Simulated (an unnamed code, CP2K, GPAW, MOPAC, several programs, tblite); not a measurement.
What each method gives for SnI₂ (fluorite)

SnI₂ in the fluorite structure, relaxed with r2SCAN in the unnamed code, was computed with several methods. Space group Fm-3m (No. 225), cubic; a = 7.829 Å in the conventional setting, 39.99 Å³ an atom. Around Sn lie 8 I at 3.39 Å; around I lie 4 Sn at 3.39 Å. Computed, not measured; no magnetism was allowed, and whether the structure is a known phase isn't checked.

```xyz
3
Lattice="0.0000 3.9144 3.9144 3.9144 0.0000 3.9144 3.9144 3.9144 0.0000" Properties=species:S:1:pos:R:3 pbc="T T T"
Sn    0.0000    0.0000    0.0000
I     1.9572    1.9572    1.9572
I     5.8716    5.8716    5.8716
```

Gaps and times are for a single point on this cell; volume and bulk modulus come from each method's own relaxation or energy curve at fixed shape. Times are rough, from shared hosts (Arm Neoverse V1), and each method has its own mesh and cell size. PM6 (MOPAC), PM7 (MOPAC), GFN1-xTB (tblite), GFN2-xTB (tblite) treat a cluster of cells at its zone centre, which samples few k points: where these miss a band edge, the gap comes out too large for that reason alone. Gaps from k meshes are read at a limited set of points (mesh, symmetry points, PBE's band edges), so each method's own least gap may be somewhat smaller. xTB and the PM methods were fitted mostly to molecules, and can miss a solid's gap by electronvolts. Minimal bases can be far off for gaps. GLLB-SC's gap includes the derivative discontinuity. d marks a direct gap, i an indirect one (no mark: not told apart), a dash a value that wasn't computed or didn't pass its checks.

| method | kind | gap (eV) | own volume (Å³/atom) | bulk modulus (GPa) | atoms computed | processor time |
| --- | --- | --- | --- | --- | --- | --- |
| PM7 (MOPAC) | semi-empirical | 7.08 | – | – | 12 | – |
| GFN1-xTB (tblite) | tight binding | 1.95 | – | – | 12 | – |
| PM6 (MOPAC) | semi-empirical | 5.24 | – | – | 12 | – |
| GFN2-xTB (tblite) | tight binding | 3.77 | – | – | 12 | – |
| light PBE (260 eV and a coarse mesh) | light plane-wave | 1.41 i | – | – | 3 | 1.1 s |
| PBE/single zeta (GPAW) | small basis | 1.55 d | – | – | 3 | – |
| PBE | semilocal | 1.44 i | 40.48 | 26 | 3 | 4.2 s |
| PBE/SZV (CP2K) | small basis | 1.65 d | – | – | 3 | – |
| r2SCAN | semilocal | 1.75 i | 39.99 | 28 | 3 | 11 s |
| PBE/DZVP (CP2K) | small basis | 1.41 i | 41.26 | 26 | 3 | – |
| GLLB-SC (GPAW) | model potential | 2.70 | – | – | 3 | – |

Against r2SCAN (1.75 eV) and with closed or daggered gaps left aside, the nearest gap at the points sampled is that of PBE/SZV (CP2K) (-0.10 eV) and the farthest that of PM7 (MOPAC) (+5.33 eV). r2SCAN is only a yardstick of convenience: semilocal gaps usually lie below measured ones, which GLLB-SC and hybrids aim to mend.

Volumes against r2SCAN's: PBE +1.2 %, PBE/DZVP (CP2K) +3.2 %.

No spin-orbit coupling is included; it can move band edges with weight on the heavy atoms by tenths of an eV.
